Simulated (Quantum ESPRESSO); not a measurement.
The system is CuO.

```xyz
4
Lattice="3.1795 0.0000 0.0000 -1.5898 2.7536 0.0000 0.0000 0.0000 4.4315" Properties=species:S:1:pos:R:3 pbc="T T T"
Cu    0.0000    0.0000    0.0000
Cu    0.0000    0.0000    2.2157
O     0.0000    1.8357    1.1079
O     1.5898    0.9179    3.3236
```

Measurements of this composition are mostly on another form, of space group No. 15.

* Program: Quantum ESPRESSO 7.5
* Task: single point
* Functional: PBE
* Potentials or basis: SSSP 1.3 efficiency PBE
* Cutoff: 748 eV
* Density cutoff: 5987 eV
* k mesh: 10 × 10 × 6
* Occupations: fermi-dirac, width 0.05 eV
* Spin: no spin polarisation

On this cell: pressure 5.9 GPa; largest force under 0.003 eV/Å; band gap on the k mesh none (metal or under the smearing width).

The same run follows on a disturbed copy (atoms moved at random, drawn with an rms of 0.05 Å):

```
Cu O
1.0
     3.17953    0.00000    0.00000
    -1.58977    2.75356    0.00000
     0.00000    0.00000    4.43149
Cu O
2 2
Direct
  0.01436 0.01355 0.00438
  0.97942 0.99493 0.49380
  0.33283 0.66080 0.25024
  0.65334 0.31795 0.74586
```

What changes?

The energy (extrapolated to zero smearing) moves by +7.6 meV/atom; pressure 6.4 GPa; largest force 1.080 eV/Å; band gap on the k mesh none (metal or under the smearing width).

Forces on the atoms (eV/Å):
```
Cu   0.113 -0.119 -1.067
Cu   0.004 -0.201  1.061
O   -0.087  0.149 -0.061
O   -0.030  0.170  0.067
```

Stress tensor (GPa, compression positive):
```
-9.89 -0.32 -0.40
-0.32 -8.78 -0.01
-0.40 -0.01 37.94
```

Caveats: the run has no spin polarisation; semilocal functionals often make such compounds metallic where correlation or magnetic order opens a gap, which also shifts bond lengths.

Of two timed runs behind this (PBE single point; inputs of 4 atoms), the shorter needed 48 s of wall time and the longer 3.8 min, on one thread of Intel Xeon at 2.7 GHz. Launch command of the longer: `OMP_NUM_THREADS=1 pw.x -in pw.in > pw.out`. The hosts were shared, so the times are rough.
